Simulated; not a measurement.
input.yaml

```yaml
crystal:
  lattice:
    - [0.0, 2.2498724596, 2.2498724596]
    - [2.2498724596, 0.0, 2.2498724596]
    - [2.2498724596, 2.2498724596, 0.0]
  atoms:
    - { symbol: Co, position: [0.0, 0.0, 0.0], spin: -2.018, spin_axis: [0, 0, 1] }
    - { symbol: Co, position: [0.5, 0.5, 0.5], spin: -2.018, spin_axis: [0, 0, 1] }
hamiltonian:
  xc: r2scan
  pseudopotentials:
    kind: paw_fr
    paw:
      Co: "pseudopotentials/Co.paw"
basis:
  ecutwfc: 500
  fft_grid_basis: typed
kpoints:
  mp_grid: { grid: [12, 12, 12], shift: [0, 0, 0] }
magnetization:
  noncollinear: true
  spin_orbit: true
scf:
  occupations: { method: fermi_dirac, width: 0.05 }
output:
  write_density: true
  write_potential: true
  elf: true
  volumetric_format: npy
```

Output

```
Engine: dft, x86_64-unknown-linux-gnu
Pseudopotentials: kind: paw_fr
Pseudopotential: Co, paw_fr, valence charge 17, recommended cutoff 500 eV (meta_gga) 
Functional definition: r2SCAN
  parameter k0 = 0.174
  parameter k1 = 0.065
  parameter a1 = 4.9479
  exchange = r2scan_x(k0 = k0, k1 = k1, a1 = a1)
  correlation = r2scan_c
Crystal: 2 atoms, lattice volume = 22.777 Å³
Basis set: ecut = 500 eV, 561 PW (Γ), exchange–correlation on 96×96×96 points (64 copies of the dense FFT grid, shifted against one another)
Bands: 42, of which v1, the nominal top of the filled ones, is band 34 counted from 1 (33 counted from 0)
Symmetry: 16 space group operations + 16 with time reversal
Magnetic group: BNS 123.345 (UNI 1005), of the structure as read, at distance tolerance 2.8e-5 Å
k-points: 163 of 1728 (time reversal used)
Projection manifold: j_resolved (fully-relativistic pseudo-atomic orbitals)
Non-local potential: Co, projectors of the file, l = 0: 3, l = 1: 4, l = 2: 6, l = 3: 2
PAW form: soft (Blöchl's): semilocal exchange-correlation on the pseudo side does not see the compensation charge
PAW frozen core: Co, regenerated for the run's functional (the file was generated under x = pbe(κ = 0.804, μ = 0.2195149727645171), c = pbe(β = 0.06672455060314922))
PAW one-centre angular grid: Co, 590 points (default); XC on 224 Gauss nodes
Initial density: superposition of atomic densities (chi_scale 0.1, normalization cell)
Starting moments: Σ|m| = 4.036 μB on 2 of 2 sites
Initial wavefunctions: pseudopotential atomic-orbital guess
Functional: x = r2scan, c = r2scan; τ floored in thin density (d = 2e-4 eV/Å³)
iter 1 solved again at ethr=3.85e-4 eV; its pass at ethr=3.10e-3 eV (dr2=1.31e-1 eV) is discarded
SCF iter   1: F=—  HF=-10257.926941 eV  |F-HF|=—  |Δ(HF+E_count)|=         —  Δρ=7.92e-2  dr2=1.25e-1  dr2_τ=7.96e-2  dr2_m=3.28e-1  ethr=3.85e-4  |M|=3.81e0 ∫|m|=3.83e0 μB  |m|>n=0.0e0 m-floor=0.0e0 τ_xc=0.0e0  β_m=1.00  ⟨swp⟩=1.2  Hψ=42773  notcnv=0
spin=Noncollinear: Kerker preconditioning applied to the charge; magnetization (m_x, m_y, m_z) channels mix plain (no charge-response kernel on spin).
SCF iter   2: F=—  HF=-10258.287270 eV  |F-HF|=—  |Δ(HF+E_count)|=   3.60e-1  Δρ=2.42e-2  dr2=4.79e-2  dr2_τ=1.33e-3  dr2_m=3.05e-2  ethr=3.67e-4  |M|=3.80e0 ∫|m|=3.95e0 μB  |m|>n=0.0e0 m-floor=0.0e0 τ_xc=1.1e-3  β_m=1.00  ⟨swp⟩=3.0  Hψ=16488  notcnv=0  defer=2  κ⁻¹=1.0e0(r=1)
SCF iter   3: F=—  HF=-10258.421761 eV  |F-HF|=—  |Δ(HF+E_count)|=   1.34e-1  Δρ=1.51e-2  dr2=1.61e-2  dr2_τ=3.28e-4  dr2_m=7.53e-3  ethr=1.41e-4  |M|=3.83e0 ∫|m|=4.04e0 μB  |m|>n=0.0e0 m-floor=0.0e0 τ_xc=2.1e-3  β_m=1.00  ⟨swp⟩=2.6  Hψ=12473  notcnv=0  defer=106  κ⁻¹=3.0e-2(r=2)
...
SCF iter  17: F=—  HF=-10258.670583 eV  |F-HF|=—  |Δ(HF+E_count)|=   3.58e-6  Δρ=1.08e-5  dr2=1.25e-8  dr2_τ=5.93e-10  dr2_m=4.59e-9  ethr=1.14e-10  |M|=3.91e0 ∫|m|=4.19e0 μB  |m|>n=0.0e0 m-floor=0.0e0 τ_xc=4.8e-3  β_m=1.20  ⟨swp⟩=5.2  Hψ=24990  notcnv=0  κ⁻¹=2.8e-5(r=8)
SCF iter  18: F=—  HF=-10258.670584 eV  |F-HF|=—  |Δ(HF+E_count)|=   6.96e-7  Δρ=1.01e-5  dr2=7.46e-9  dr2_τ=2.37e-10  dr2_m=1.05e-9  ethr=3.68e-11  |M|=3.91e0 ∫|m|=4.19e0 μB  |m|>n=0.0e0 m-floor=0.0e0 τ_xc=4.8e-3  β_m=1.20  ⟨swp⟩=4.0  Hψ=21813  notcnv=0  κ⁻¹=1.1e-5(r=8)
SCF iter  19: F=-10258.670584 eV  HF=-10258.670584 eV  |F-HF|=8.81e-8  |Δ(HF+E_count)|=   3.40e-7  Δρ=3.61e-6  dr2=7.70e-10  dr2_τ=5.68e-11  dr2_m=6.95e-10  ethr=2.19e-11  |M|=3.91e0 ∫|m|=4.19e0 μB  |m|>n=0.0e0 m-floor=0.0e0 τ_xc=4.8e-3  ⟨swp⟩=4.8  Hψ=23561  notcnv=0
SCF 1 converged in 19 iterations: F = -10258.670584 eV  dr2 = 7.70e-10
SCF converged after 19 iterations
Stability not checked: this state was not tested for a lower state beside it, because the mixer in use, unlike msr1, does not test its closes by its own steps (another_mixer; see scf.mixing.algorithm and scf.lower_state_search)
Magnetization: |M| = 3.9074 μB,  M = (+0.0000, +0.0000, -3.9074) μB
Absolute magnetization: 4.1902 μB (∫|m|, with the PAW one-centre terms)
  site 0: m = (+0.0000, +0.0000, -2.0037) μB, |m| = 2.0037 μB  (R = 0.93 Å)
  site 1: m = (+0.0000, +0.0000, -2.0037) μB, |m| = 2.0037 μB  (R = 0.93 Å)
Free energy (F): -10258.670584 eV
Harris-Foulkes:  -10258.670584 eV  (|F-HF|=8.81e-8)
Internal energy: -10258.653398 eV  (E = F + TS)
E sigma→0 (E₀):  -10258.661991 eV
Entropy (-TS):   -0.017186 eV (-8.593 meV/atom)
Fermi energy:    18.166777 eV
--- Per-component energies (eV) ---
  E_band       = -573.096592
  E_kinetic    = 912.269411
  E_local      = -6003.933607  (includes V_loc(G=0)·N_el)
  E_nonlocal   = 920.797348
  E_hartree    = 2527.762568
  E_xc         = -314.832927
  E_vxc        = -459.296168  (∫ρ·V_xc dr)
  E_paw        = -3052.092049  (= ΣΔE_a)
  E_vpaw       = -1027.938459  (= ΣTr[D̂ρ^β])
  E_aug_tail   = 0.000073  (compensation charges beyond the density's cutoff)
  E_vtau       = 29.481314  (kinetic-family band-sum trace: ∫τ·v_τ [+ j·A + Jᵃ·Aᵃ] dr)
  E_ewald      = -5248.033701
  E_core_change = -0.590515  (= ΣΔE_core)
  E_smearing   = -0.017186  (= −TS)
  E_closure    = 0.000000  (closes the sum)
  Σ components = -10258.670584   (vs F -10258.670584, Δ=0.00e0)
--- Band table (eV; the first three rows and the last of 163) ---
  k-point 0: bands = ["-82.6737", "-82.4915", "-79.5034", "-79.3011", "-45.4057", "-45.0654", "-44.8722", "-44.5232", "-43.9994", "-43.6344", "-41.8381", "-41.4394", "-41.3144", "-40.9056", "-40.9016", "-40.4847", "8.3086", "8.5244", "12.4785", "12.4902", "12.4918", "12.5089", "12.5408", "14.0505", "14.0528", "15.0876", "15.1165", "15.1438", "16.1116", "16.1527", "16.1968", "17.7296", "17.7313", "19.7688", "19.8127", "19.8562", "19.9669", "19.9677", "30.7153", "30.8301", "31.0133", "31.3485"]
  k-point 1: bands = ["-82.6705", "-82.4945", "-79.4998", "-79.3044", "-45.4004", "-45.0718", "-44.8669", "-44.5298", "-43.9938", "-43.6414", "-41.8320", "-41.4471", "-41.3082", "-40.9135", "-40.8953", "-40.4928", "8.4874", "8.6993", "12.4990", "12.5504", "12.5521", "12.5657", "12.6018", "14.1141", "14.1166", "15.0729", "15.1874", "15.2203", "16.0640", "16.1057", "16.1498", "17.5984", "17.6013", "19.7084", "19.7538", "19.7977", "19.8083", "19.8118", "29.4153", "30.0786", "30.7656", "30.8824"]
  k-point 2: bands = ["-82.6612", "-82.5033", "-79.4894", "-79.3142", "-45.3850", "-45.0905", "-44.8510", "-44.5490", "-43.9773", "-43.6615", "-41.8142", "-41.4693", "-41.2900", "-40.9363", "-40.8767", "-40.5161", "9.0149", "9.2126", "12.5067", "12.7299", "12.7320", "12.7653", "12.8042", "14.3046", "14.3075", "14.9695", "15.4326", "15.4693", "15.9256", "15.9717", "16.0149", "17.2283", "17.2373", "19.3702", "19.3822", "19.5254", "19.5853", "19.6288", "26.6974", "27.5069", "30.6648", "30.7709"]
  k-point 162: bands = ["-82.6107", "-82.5500", "-79.4331", "-79.3658", "-45.4390", "-45.0521", "-44.9469", "-44.4946", "-44.0559", "-43.5929", "-41.8427", "-41.4409", "-41.4157", "-40.9665", "-40.8428", "-40.4394", "11.4250", "12.6134", "13.0289", "13.4932", "13.5567", "13.5973", "14.7119", "14.7950", "14.8884", "15.0226", "15.1378", "15.2792", "15.7647", "16.0815", "16.2693", "17.6497", "18.1761", "18.2550", "18.5188", "18.6003", "19.8859", "19.9494", "21.9223", "23.1492", "23.2563", "23.3359"]
```

Launched by

```sh
dft run input.yaml --threads 1 --pin off --max-ram 3584MiB --backend cpu --events-out ev --progress --plain --runs-dir out
```

On 1 thread of Intel(R) Xeon(R) Platinum 8259CL CPU @ 2.50GHz (Skylake/Cascade Lake) (shared host) this took about 260 s of wall time and 250 s of CPU time.
